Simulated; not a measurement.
# SrO2 (CaC2 type): a single-point run

Wanted: a converged single-point run for SrO2 (CaC2 type), and a check of what comes out. The structure is shown as the input types it.

Computed with an electronic-structure code (DFT PBEsol, scalar-relativistic, plane waves, PAW, unless a step's input says otherwise).

1 further run of the same task is left out (it didn't finish).

**1. The starting structure**

Symmetry: I4/mmm, No. 139, tetragonal system. The conventional cell has a = 1.860 Å, b = 1.860 Å, c = 3.500 Å, α = 90.00°, β = 90.00°, γ = 90.00°. Around Sr (site symmetry 4/mmm) lie 10 O at 1.36 to 1.37 Å. Around O (site symmetry 4mm) lie 1 O at 0.78 Å.

As a file:

```
CELL_PARAMETERS angstrom
-0.92985 0.92985 1.74990
0.92985 -0.92985 1.74990
0.92985 0.92985 -1.74990
ATOMIC_POSITIONS crystal
Sr 0.00000 0.00000 0.00000
O 0.38819 0.38819 0.00000
O 0.61181 0.61181 0.00000
```

**2. The calculation**

input.yaml

```yaml
crystal:
  lattice:
    - [-0.9298495, 0.9298495, 1.74990358]
    - [0.9298495, -0.9298495, 1.74990358]
    - [0.9298495, 0.9298495, -1.74990358]
  atoms:
    - { symbol: Sr, position: [0.0, 0.0, 0.0] }
    - { symbol: O, position: [0.3881921114, 0.3881921114, 0.0] }
    - { symbol: O, position: [0.6118078886, 0.6118078886, 0.0] }
basis:
  ecutwfc: 420
  ecutrho_ratio: 4
kpoints:
  mp_grid: { grid: [12, 12, 12] }
hamiltonian:
  xc: pbesol
scf:
  occupations: { method: gaussian, width: 0.05 }
  max_iter: 75
output:
  forces: true
  stress: true
```

On the command line:

```
$ dft run input.yaml --threads 4 --pin off --max-ram 4096MiB --backend cpu --events-out ev --progress --plain --runs-dir out
```

Q: Will this input give a usable result? If not, why, and what should change?

This run ends as converged. It gives a pressure of 9529 GPa and a largest force of 196.0 eV/Å, which is large; a structure far from rest gives such values too, whatever the setting.

A unit slip has squeezed all distances to about half. The shortest distance in the input is 0.78 Å, between atoms 2 (O) and 3 (O).

What to do: remove the wrong conversion.

Run times: of two timed runs behind this (inputs of 3 atoms), the shorter took 1.2 s of wall time and the longer 11 s, on 4 threads of Arm Neoverse N1. Among them: PBEsol single point, 11 s. The hosts were shared, so the times are rough. The program was a development build.
